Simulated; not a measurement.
All numbers below come from an electronic-structure code, DFT PBE, scalar-relativistic, plane waves, PAW, and for the lanthanide a 4f-in-core norm-conserving potential. All cells share a 690 eV cutoff and Γ-centred k meshes spaced at most about 0.3 Å⁻¹ (about 0.25 or finer for metals, 2π included). No spin polarisation.

Each guess is relaxed in cell and atoms at zero pressure, on a coarse mesh first where it starts far from rest and then on a converged one. The steps can't lower the symmetry of the start, but it can rise. Energies are static (0 K, no zero-point motion).

Two unrelaxed guesses for TbYAl4:

A.

Space group F-43m (No. 216). a = 8.029 Å, b = 8.029 Å, c = 8.029 Å, α = 90.00°, β = 90.00°, γ = 90.00°
| atom | site | symmetry | x | y | z |
| --- | --- | --- | --- | --- | --- |
| Tb | 4b | -43m | 0.5000 | 0.0000 | 0.0000 |
| Y | 4c | -43m | 0.2500 | 0.2500 | 0.2500 |
| Al | 16e | .3m | 0.1262 | 0.3738 | 0.6262 |

B.

Space group P6/mmm (No. 191). a = 3.797 Å, b = 3.797 Å, c = 7.681 Å, α = 90.00°, β = 90.00°, γ = 120.00°
```csv
atom,site,symmetry,x,y,z
Tb,1b,6/mmm,0.0000,0.0000,0.5000
Y,1a,6/mmm,0.0000,0.0000,0.0000
Al,4h,3m.,0.3333,0.6667,0.7665
```

Question: Where do they end, and which end is lower?

Answer: A ends lower, by 29 meV/atom. A: F-43m at 21.6 Å³/atom → F-43m at 20.4 Å³/atom; B: P6/mmm at 16.0 Å³/atom → P6/mmm at 21.1 Å³/atom. Counting all near atoms (those within 1.25 times the shortest distance at each site; a plus sign parts nearer from farther groups), the end of A has Tb 16, Y 16, Al 6+6 and the end of B has Tb 12+2, Y 12+2, Al 3+6. End of A. Conventional cell: a = 7.880 Å. Tb has 12 Al at 3.27 Å and 4 Y at 3.41 Å; around Y lie 12 Al at 3.27 Å and 4 Tb at 3.41 Å; Al is surrounded by 6 Al at 2.79 Å, 3 Tb at 3.27 Å and 3 Y at 3.27 Å. End of B. Conventional cell: a = 4.562 Å, c = 7.012 Å. Tb is surrounded by 12 Al at 3.17 Å and 2 Y at 3.51 Å; Y has 12 Al at 3.16 Å and 2 Tb at 3.51 Å; around Al lie 3 Al at 2.63 Å, 3 Y at 3.16 Å and 3 Tb at 3.17 Å.

Ends held by symmetry can be saddle points. The k mesh leaves some 4 meV/atom of noise in the energy of each metallic cell.

The lanthanide is trivalent by construction, without f bands, f moments or other valences.
